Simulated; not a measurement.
Relaxing zirconium (dhcp)

Computed with DFT, revPBE, plane waves (420 eV) with PAW, scalar-relativistic. (PAW data from PBE, frozen cores regenerated.)

k-point mesh 11×11×3, Fermi-Dirac smearing 0.1 eV, no spin polarisation. Cell and atoms relax.

Starting structure:

```
Zr
1.0
     3.20506    0.00000    0.00000
    -1.60253    2.77567    0.00000
     0.00000    0.00000   10.46774
Zr
4
Direct
  0.00000 0.00000 0.00000
  0.00000 0.00000 0.50000
  0.33333 0.66667 0.25000
  0.66667 0.33333 0.75000
```

Question: What cell does the relaxation end in?

Answer: P6_3/mmc with a = 3.242 Å, c = 10.482 Å (c/a = 3.233); 23.85 Å³ per atom against 23.28 at the start (2.5 %).

Question: How much energy does the relaxation gain?

Answer: 4.1 meV per atom.

Timing: the revPBE relaxation behind this (4 atoms in its input) took 13 s on 2 threads (processor not recorded). The program was a development build.
